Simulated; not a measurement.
**VIr3, settings compared**

input.yaml:

```yaml
crystal:
  lattice:
    - [3.777028, 0.0, 0.0]
    - [0.0, 3.777028, 0.0]
    - [0.0, 0.0, 3.777028]
  atoms:
    - { symbol: V, position: [0.0, 0.0, 0.0] }
    - { symbol: Ir, position: [0.0, 0.5, 0.5] }
    - { symbol: Ir, position: [0.5, 0.0, 0.5] }
    - { symbol: Ir, position: [0.5, 0.5, 0.0] }
  symmetry: { tolerance: 0.0003 }
kpoints:
  mp_grid: { grid: [5, 5, 5], shift: [0, 0, 0] }
magnetization:
  spin_polarized: false
scf:
  occupations: { method: fermi_dirac, width: 0.0173 }
hamiltonian:
  pseudopotentials: { kind: paw }
  xc: pbe
basis:
  ecutwfc: 420
output:
  forces: true
  stress: true
  eigenvalues: true
  write_density: true
  write_potential: true
  elf: true
  volumetric_format: npy
relax:
  max_steps: 40
  cell: {}
```

Launch command:

```bash
dft run input.yaml --threads 1 --pin off --max-ram 2560MiB --backend cpu --events-out ev --progress --plain --runs-dir out
```

Origin of the cell: a known structure type with other elements, at an estimated volume, so it need not be a known compound.

Output of this run (shortened):

```
SCF iter   1: F=—  HF=-38720.148898 eV  Δρ=1.43e-2  dr2=1.40e-1
SCF iter   2: F=—  HF=-38720.141793 eV  Δρ=7.04e-3  dr2=3.57e-2  defer=3
SCF iter   3: F=—  HF=-38720.139505 eV  Δρ=9.72e-4  dr2=1.50e-4  defer=16
SCF iter   4: F=—  HF=-38720.139522 eV  Δρ=1.82e-4  dr2=2.54e-5  defer=16
SCF iter   5: F=—  HF=-38720.139522 eV  Δρ=4.48e-5  dr2=1.17e-6  defer=16
SCF iter   6: F=—  HF=-38720.139521 eV  Δρ=1.34e-5  dr2=1.03e-7
SCF iter   7: F=-38720.139521 eV  HF=-38720.139521 eV  Δρ=2.77e-6  dr2=4.40e-9
relax step   1: F+E_penalty+E_count = -38720.139521 eV  Δ(F+E_penalty+E_count) = +0.000e0 eV  max|allowed force component| = 0.0 eV/Å  Δτ_max = 0.0000 Å  P = +16.178 GPa  Ω = 53.883 Å³  (7 SC […]
relax step   2: F+E_penalty+E_count = -38720.095392 eV  Δ(F+E_penalty+E_count) = +4.413e-2 eV  max|allowed force component| = 0.0 eV/Å  Δτ_max = 0.0000 Å  P = -15.409 GPa  Ω = 59.571 Å³  ener […]
relax step   3: F+E_penalty+E_count = -38720.257424 eV  Δ(F+E_penalty+E_count) = -1.179e-1 eV  max|allowed force component| = 0.0 eV/Å  Δτ_max = 0.0000 Å  P = -1.513 GPa  Ω = 56.654 Å³  energ […]
relax step   4: F+E_penalty+E_count = -38720.258840 eV  Δ(F+E_penalty+E_count) = -1.416e-3 eV  max|allowed force component| = 0.0 eV/Å  Δτ_max = 0.0000 Å  P = -0.127 GPa  Ω = 56.406 Å³  energ […]
relax step   5: F+E_penalty+E_count = -38720.258862 eV  Δ(F+E_penalty+E_count) = -2.195e-5 eV  max|allowed force component| = 0.0 eV/Å  Δτ_max = 0.0000 Å  P = +0.001 GPa  Ω = 56.383 Å³  energ […]
relax step   6: F+E_penalty+E_count = -38720.260138 eV  Δ(F+E_penalty+E_count) = -1.276e-3 eV  max|allowed force component| = 0.0 eV/Å  Δτ_max = 0.0000 Å  P = -0.026 GPa  Ω = 56.383 Å³  stress off target by 2.60e-2 GPa […]
SCF 6 converged in 9 iterations: F = -38720.260138 eV  dr2 = 5.46e-17
basis re-selected at this cell: Δ(F+E_penalty+E_count) = -1.276e-3 eV, ΔP = -0.027 GPa vs the last step (what re-selecting the basis moved, of the pressure what is left beyond the Pulay corre […]
SCF converged after 9 iterations
Free energy (F): -38720.260138 eV
Harris-Foulkes:  -38720.260138 eV  (|F-HF|=0.00e0)
Internal energy: -38720.254829 eV  (E = F + TS)
E sigma→0 (E₀):  -38720.257483 eV
Entropy (-TS):   -0.005309 eV (-1.327 meV/atom)
Fermi energy:    23.405344 eV
--- Per-component energies (eV) ---
  E_band       = -431.475365
  E_kinetic    = 2202.952958
  E_local      = -4174.326266  (includes V_loc(G=0)·N_el)
  E_nonlocal   = 169.694183
  E_hartree    = 1663.908406
  E_xc         = -935.198922
  E_vxc        = -1066.798765  (∫ρ·V_xc dr)
  E_paw        = -28781.284468  (= ΣΔE_a)
  E_vpaw       = -890.814696  (= ΣTr[D̂ρ^β])
  E_aug_tail   = 0.000407  (compensation charges beyond the density's cutoff)
  E_ewald      = -8866.001128
  E_smearing   = -0.005309  (= −TS)
  Σ components = -38720.260138   (vs F -38720.260138, Δ=0.00e0)
--- Forces (eV/Å), atoms counted from 1 ---
  atom   1  V      0.000000     0.000000    -0.000000
  atom   2  Ir     0.000000     0.000000    -0.000000
  atom   3  Ir     0.000000     0.000000     0.000000
  atom   4  Ir     0.000000     0.000000     0.000000
  max |Σ_I F_I| component: 0.0 eV/Å
--- Stress (GPa, compression-positive) ---
       -0.025958      -0.000000       0.000000
        0.000000      -0.025958       0.000000
        0.000000       0.000000      -0.025958
  P = ⅓ Tr σ = -0.0260 GPa (-0.260 kbar)
--- Relaxed structure (5 steps of the walk, 4 accepted, 1 SCFs on fresh bases) ---
  F+E_penalty+E_count = -38720.260138 eV   max|allowed force component| = 0.0 eV/Å   (the final SCF, on the basis selected at the relaxed cell)
  cell:  # Å, volume = 56.3830 Å³
    - [3.834564, 0.0, 0.0]
    - [0.0, 3.834564, 0.0]
    - [0.0, 0.0, 3.834564]
  atoms:
    - { symbol: V, position: [0.0, 0.0, 0.0] }
    - { symbol: Ir, position: [0.0, 0.500000, 0.500000] }
    - { symbol: Ir, position: [0.500000, 0.0, 0.500000] }
    - { symbol: Ir, position: [0.500000, 0.500000, 0.0] }
```

The same input was run again with these changes:

1. `scf.occupations.method` fermi_dirac → cold; `scf.occupations.width` 0.0173 → 0.005; `hamiltonian.dispersion` default → d4
2. `scf.initial_density.chi_scale` default → 0.3; `scf.mixing.preconditioner` default → resta
3. `scf.occupations.method` fermi_dirac → methfessel_paxton; `scf.occupations.width` 0.0173 → 0.025
4. `scf.algorithm` default → direct_min; `hamiltonian.pseudopotentials` { kind: paw } → { kind: nc }

```csv
run,end,SCF iterations,volume (Å³/atom),max force component (eV/Å),moment (μB),ΔE(σ→0) (meV/atom)
base,converged,44,14.10,0.000,–,0
1,converged,30,13.73,0.000,–,–
2,converged,53,14.10,0.000,–,0.00
3,converged,39,14.09,0.000,–,0.28
4,converged,69,14.03,0.000,–,–
```

Energies are compared only where functional, datasets, charge and starting cell are the same.

Caveats of the base run: no spin polarisation, so a magnetic state may lie lower; no spin-orbit coupling, though heavy elements are present; the k mesh is coarse if the cell is a metal; the relaxation held the start's symmetry, so the end may be a saddle point.

Run 4: the cutoff lies below the datasets' advice.

The base run ran for 5.7 s of wall time on 1 CPU thread(s) of a shared host, from the program's own first density.
